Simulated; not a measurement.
# Relaxation of ThSi (FeB-type structure), step by step

Computed with an electronic-structure code (plane waves, PAW, 420 eV cutoff): PBE, scalar-relativistic, no spin polarisation, Γ-centred 4×4×4 mesh, 0.05 eV Gaussian smearing; PAW files: the program's generated set soft_2.

The start was a prototype's sites filled with these elements; the Crystallography Open Database holds the compound in this structure.

```yaml
crystal:
  lattice:
    - [8.0725891832, 0.0, 0.0]
    - [0.0, 4.3279067758, 0.0]
    - [0.0, 0.0, 5.9541772447]
  atoms:
    - { symbol: Th, position: [0.82, 0.25, 0.125] }
    - { symbol: Th, position: [0.32, 0.25, 0.375] }
    - { symbol: Th, position: [0.18, 0.75, 0.875] }
    - { symbol: Th, position: [0.68, 0.75, 0.625] }
    - { symbol: Si, position: [0.125, 0.25, 0.69] }
    - { symbol: Si, position: [0.625, 0.25, 0.81] }
    - { symbol: Si, position: [0.875, 0.75, 0.31] }
    - { symbol: Si, position: [0.375, 0.75, 0.19] }
basis:
  ecutwfc: 420
  ecutrho_ratio: 4
kpoints:
  mp_grid: { grid: [4, 4, 4] }
hamiltonian:
  xc: pbe
scf:
  occupations: { method: gaussian, width: 0.05 }
output:
  forces: true
  stress: true
  eigenvalues: true
relax:
  f_tol: 0.04
  max_steps: 40
  cell: { stress_tol: 0.4, fix: [volume] }
```

Launched as:
```sh
dft run input.yaml --threads 4 --pin off --max-ram 8192MiB --backend cpu --events-out ev --progress --plain --runs-dir out
```

Positions (Å) and forces (eV/Å) at the first step:

```xyz
8
Lattice="8.073 0.000 0.000 0.000 4.328 0.000 0.000 0.000 5.954" Properties=species:S:1:pos:R:3:forces:R:3 pbc="T T T"
Th    6.620    1.082    0.744    1.138    0.000   -0.960
Th    2.583    1.082    2.233    1.138    0.000    0.960
Th    1.453    3.246    5.210   -1.138    0.000    0.960
Th    5.489    3.246    3.721   -1.138    0.000   -0.960
Si    1.009    1.082    4.108   -5.113    0.000   -0.320
Si    5.045    1.082    4.823   -5.113    0.000    0.320
Si    7.064    3.246    1.846    5.113    0.000    0.320
Si    3.027    3.246    1.131    5.113    0.000   -0.320
```

Where does the relaxation end?

After 13 further evaluations the energy is 2107.6 meV/atom lower and the largest force component 0.009 eV/Å; space group Pnma. The volume was held, and the pressure there is -5.6 GPa, so this isn't the equilibrium cell, whose volume is 24.3 against 26.0 Å³/atom here.
```xyz
8
Lattice="8.042 0.000 0.000 0.000 4.299 0.000 0.000 0.000 6.017" Properties=species:S:1:pos:R:3 pbc="T T T"
Th    6.590    1.075    0.768
Th    2.570    1.075    2.241
Th    1.451    3.224    5.249
Th    5.472    3.224    3.776
Si   -0.327    1.075    3.826
Si    3.694    1.075    5.200
Si    8.368    3.224    2.191
Si    4.348    3.224    0.817
```

The course:

```tsv
step	E − E(end) (meV/atom)	largest force component (eV/Å)	P (GPa)	a (Å)	b (Å)	c (Å)	accepted
1	2107.62	5.113	30.47	8.073	4.328	5.954	yes
2	1468.25	4.322	20.41	7.849	4.462	5.939	yes
3	1021.45	3.835	13.49	7.741	4.552	5.903	yes
4	662.39	3.176	7.54	7.674	4.619	5.870	yes
5	396.64	2.196	3.50	7.599	4.595	5.957	yes
6	224.47	1.066	0.32	7.517	4.577	6.046	yes
7	159.47	0.260	-0.36	7.458	4.482	6.223	yes
8	119.20	0.379	-1.37	7.520	4.461	6.200	yes
9	37.60	0.393	-3.51	7.725	4.434	6.073	yes
10	12.11	0.247	-4.85	7.989	4.381	5.944	yes
11	2.24	0.105	-5.38	8.067	4.269	6.041	yes
12	0.97	0.070	-5.70	7.993	4.308	6.042	yes
13	0.00	0.009	-5.56	8.042	4.299	6.017	yes
14	0.00	0.009	-5.57	8.042	4.299	6.017	yes
```

Late in the path the plane-wave basis is renewed for the changed cell, which shifts energy and pressure at the same geometry (Pulay error), so rows before the renewal hold an offset.

Step 13 in full:

```xyz
8
Lattice="8.042 0.000 0.000 0.000 4.299 0.000 0.000 0.000 6.017" Properties=species:S:1:pos:R:3:forces:R:3 pbc="T T T"
Th    6.590    1.075    0.768   -0.006    0.000   -0.005
Th    2.570    1.075    2.241   -0.006    0.000    0.005
Th    1.451    3.224    5.249    0.006    0.000    0.005
Th    5.472    3.224    3.776    0.006    0.000   -0.005
Si   -0.327    1.075    3.826   -0.009    0.000   -0.006
Si    3.694    1.075    5.200   -0.009    0.000    0.006
Si    8.368    3.224    2.191    0.009    0.000    0.006
Si    4.348    3.224    0.817    0.009    0.000   -0.006
```

It ran for 78 s on 4 threads of Arm Neoverse V1, on a shared host, peak memory 0.71 GiB.

These numbers lack spin–orbit coupling. The k-mesh is coarse, so small energy differences aren't converged.
